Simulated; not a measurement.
# RbCl: a single-point run

The task is a single-point run on RbCl. The structure is shown as the input types it. The cell is built on a prototype (CsCl type) and needn't be the phase found in nature.

Method: density functional or hybrid calculation with the settings of its input, plane waves (as first typed).

1 further run of the same task is left out (it didn't finish).

## (1) The starting structure

Symmetry: Pm-3m, No. 221, cubic system. Conventional cell: a = 3.932 Å, b = 3.932 Å, c = 3.932 Å, α = 90.00°, β = 90.00°, γ = 90.00°. Around Rb (site symmetry m-3m) lie 8 Cl at 3.41 Å. Around Cl (site symmetry m-3m) lie 8 Rb at 3.41 Å.

Structure file:

```cif
data_structure
_symmetry_space_group_name_H-M 'Pm-3m'
_symmetry_Int_Tables_number 221
_cell_length_a 3.9325
_cell_length_b 3.9325
_cell_length_c 3.9325
_cell_angle_alpha 90.000
_cell_angle_beta 90.000
_cell_angle_gamma 90.000
_cell_volume 60.81
loop_
_atom_site_label
_atom_site_type_symbol
_atom_site_symmetry_multiplicity
_atom_site_Wyckoff_symbol
_atom_site_fract_x
_atom_site_fract_y
_atom_site_fract_z
_atom_site_occupancy
Rb1 Rb 1 a 0.00000 0.00000 0.00000 1
Cl1 Cl 1 b 0.50000 0.50000 0.50000 1
```

## (2) Running it

input.yaml

```yaml
crystal:
  lattice:
    - [3.9324528431, 0.0, 0.0]
    - [0.0, 3.9324528431, 0.0]
    - [0.0, 0.0, 3.9324528431]
  atoms:
    - { symbol: Rb, position: [0.0, 0.0, 0.0] }
    - { symbol: Cl, position: [0.5, 0.5, 0.5] }
kpoints:
  mp_grid: { grid: [4, 4, 4] }
hamiltonian:
  xc: pbesol
scf:
  occupations: { method: fixed }
  n_extra_bands: 4
  mixing: { beta: 0.005 }
  max_iter: 53
output:
  forces: true
  stress: true
  eigenvalues: true
```

On the command line:

```console
$ dft run input.yaml --threads 4 --pin off --max-ram 3686MiB --backend cpu --events-out ev --progress --plain --runs-dir out
```

**Question.** How will this run end, and is anything wrong with its input?

This run ends as converged, with warnings (negative dielectric reading). That alone doesn't make the input a sound one.

Look at the input: scf.mixing.beta is 0.005. What could go wrong: mixing too weak. Here it converged all the same; such a setting changes the road, not the converged state.

Run again and compare: delete scf.mixing.beta (the default then holds).

Timing: of two timed runs behind this (inputs of 2 atoms), the shorter took 0.69 s of wall time and the longer 1.4 s, on 4 threads of Arm Neoverse N1. Among them: PBEsol single point, 0.69 s. The hosts were shared with other jobs. The program was a development build.
